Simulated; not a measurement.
**How far is this Bi2O3 from the hull?**

The calculation used DFT PBE, scalar-relativistic, plane waves, PAW. All cells share a 420 eV cutoff and Γ-centred k meshes spaced at most about 0.3 Å⁻¹ (2π included). No spin polarisation.

Energies over the elements count from the elements' standard structures at the same level (O₂ as a molecule), with no fitted energy shifts.

Temperature and zero-point effects are left out. These runs have no spin–orbit coupling, which can matter for Bi.

The competitors are the elements and 6 reference phases of this chemical system (from databases or known types: Bi13O20, Bi2O3, Bi2O5, Bi3O2, Bi4O7, BiO2), relaxed at the same level; other known phases may be missing.

The candidate was reached from: 4-, 6-connected net.

```
Bi O
1.0
     3.02727   -3.37260    0.00000
     3.02727    3.37260    0.00000
    -0.05667    0.00000    9.54812
Bi O
4 6
Cartesian
  1.6939 0.3344 8.3926
  1.7223 -0.3344 3.6185
  4.3039 -0.3344 1.1555
  4.2756 0.3344 5.9296
  2.5204 1.0631 0.7339
  3.5058 1.0631 4.0401
  3.4775 -1.0631 8.8142
  2.4921 -1.0631 5.5080
  3.0131 -1.4956 2.3870
  2.9848 1.4956 7.1611
```

Problem. Is it stable, and against what?

Solution. Not the lowest form: another structure of the same formula lies lower. Its formation energy is -1.170 eV/atom. The lowest competing phase at this composition is this:

| phase | space group | source | share of atoms | ΔE_f (eV/atom) |
| --- | --- | --- | --- | --- |
| Bi2O3 | P2_1/c (No. 14) | Materials Project | 1.0000 | -1.193 |

The candidate lies 23 meV/atom above this phase. The candidate matches no cell in the subsets of the Crystallography Open Database and the Materials Project at hand. Such a margin is small enough for a metastable phase. Checks: phonons real on a 2×2×1 q mesh, imaginary between its points (to 28i cm⁻¹, which can come from the interpolation).
